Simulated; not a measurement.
All numbers below come from DFT PBE, scalar-relativistic, plane waves, PAW. Settings of the last relaxation (6-atom cell): 420 eV, 12×12×4 k points, Gaussian smearing of 0.10 eV, collinear spin.

The zero of energy is the elements' standard structures at the same level; no fitted shifts are applied.

Question: Find a candidate trigonal metal made of Mo, Te and V, with a formation energy near −0.20 eV/atom, about 28 Å³ per atom and a net moment near 0.1 μB per atom, in a cell of 6 atoms. Its symmetry should be P-3m1 (No. 164).

Answer: VTe4Mo, space group P-3m1 (No. 164). Around V lie 6 Te at 2.70 Å; Te on its first site has 3 Mo at 2.76 Å; Te on its second site has 3 V at 2.70 Å; Mo is surrounded by 6 Te at 2.76 Å.

```xyz
6
Lattice="3.5578 0.0000 0.0000 -1.7789 3.0811 0.0000 0.0000 0.0000 15.2968" Properties=species:S:1:pos:R:3 pbc="T T T"
V     0.0000    0.0000    0.0000
Te    1.7789    1.0270    5.8121
Te    1.7789    1.0270   13.5482
Te    0.0000    2.0541    1.7486
Te    0.0000    2.0541    9.4847
Mo    0.0000    0.0000    7.6484
```

The volume per atom is 27.9 Å³ and the density is 6.5 g/cm³. The formation energy is −0.20 eV/atom and the gap on the 12×12×4 mesh of the 6-atom cell is 0 eV (a metal). The net moment per atom is 0.13 μB. The moment by site is V 0.8 μB.

It was reached by relaxing an invented guess, and it needn't be the stable form of this composition. The answer needn't be unique; the calculation gave this one.

No dispersion correction is applied, so the spacing and binding between layers, chains or molecules are poorly described. Spin–orbit coupling, which can matter for Te, is left out. The reference form of Te is held partly by dispersion forces, which this level lacks. Another magnetic order may lie lower. A structure relaxed within its symmetry needn't be a true minimum. Another cell of VTe4Mo relaxed alike, in P-6m2, lies 85 meV/atom lower, so this cell isn't the stable form at this level. Site moments count only spheres around the atoms; the net moment includes the space between them.

Wall-clock times with 6 atoms in the input, where recorded: PBE single point, 83 s; PBE cell relaxation (3 runs), 2.9 to 17 min each. They ran on one thread of AMD EPYC 7R43 (Zen 3). Launch command: `dft run input.yaml --threads 1 --pin off --max-ram 2560MiB --backend cpu --events-out ev --progress --plain --runs-dir out`. This isn't a like-for-like benchmark. The hosts were shared, and the program was a development build.
